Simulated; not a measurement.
Level of theory: DFT PBE, scalar-relativistic, plane waves, PAW. All cells share a 420 eV cutoff and Γ-centred k meshes spaced about 0.3 Å⁻¹ or finer (0.25 for metals, 2π included). No spin polarisation.

All energies are static (0 K, no zero-point motion).

Two relaxed structures of Be4TeSe3:

A.

Space group R3m:H (No. 160). a = 3.753 Å, b = 3.753 Å, c = 36.745 Å, α = 90.00°, β = 90.00°, γ = 120.00°
```json
{"atom": "Be", "site": "3a", "symmetry": "3m", "x": "0.0000", "y": "0.0000", "z": "0.0670"}
{"atom": "Be", "site": "3a", "symmetry": "3m", "x": "0.6667", "y": "0.3333", "z": "0.1474"}
{"atom": "Be", "site": "3a", "symmetry": "3m", "x": "0.0000", "y": "0.0000", "z": "0.3082"}
{"atom": "Be", "site": "3a", "symmetry": "3m", "x": "0.3333", "y": "0.6667", "z": "0.2281"}
{"atom": "Te", "site": "3a", "symmetry": "3m", "x": "0.0000", "y": "0.0000", "z": "0.0003"}
{"atom": "Se", "site": "3a", "symmetry": "3m", "x": "0.6667", "y": "0.3333", "z": "0.0863"}
{"atom": "Se", "site": "3a", "symmetry": "3m", "x": "0.0000", "y": "0.0000", "z": "0.2476"}
{"atom": "Se", "site": "3a", "symmetry": "3m", "x": "0.3333", "y": "0.6667", "z": "0.1670"}
```

B.

Space group I-42m (No. 121). a = 5.303 Å, b = 5.303 Å, c = 10.596 Å, α = 90.00°, β = 90.00°, γ = 90.00°
| atom | site | symmetry | x | y | z |
| --- | --- | --- | --- | --- | --- |
| Be | 8i | ..m | 0.2632 | 0.7368 | 0.1299 |
| Te | 2a | -42m | 0.0000 | 0.0000 | 0.0000 |
| Se | 4d | -4.. | 0.5000 | 0.0000 | 0.2500 |
| Se | 2b | -42m | 0.5000 | 0.5000 | 0.0000 |

Question: Which placement of the atoms is lower in energy, and by how much?

Answer: B is lower, by 9 meV/atom. The two share one framework of sites and differ in which element sits where. A has Te and Se ordered on zinc blende sites, space group R3m (No. 160), 18.7 Å³/atom and a gap of 1.67 eV on its mesh; B has Te and Se ordered on zinc blende sites, space group I-42m (No. 121), 18.6 Å³/atom and a gap of 2.34 eV. Counting Se or Te atoms around Be (for each partner element, those within 1.25 times its shortest distance or 1.15 times the sum of covalent radii, where it is the nearest in units of that sum or under 1.3), A and B both have Be 4. Both come from trial cells of a structure search.

These runs have no spin–orbit coupling, which can matter for Te. Kohn–Sham gaps at this level usually fall short of measured ones. The missing spin–orbit coupling can work the other way here. With atoms moved at random, B came back. A had no clear such test and can be a saddle point.

Of two of the runs behind this (PBE cell relaxation; inputs of 8 atoms), the shorter took 75 s of wall time and the longer 7.2 min, on one thread of Intel Xeon Platinum 8488C (Sapphire Rapids). Launch command: `dft run input.yaml --threads 1 --pin off --max-ram 2560MiB --backend cpu --events-out ev --progress --plain --runs-dir out`. The hosts were shared, and the program was a development build.
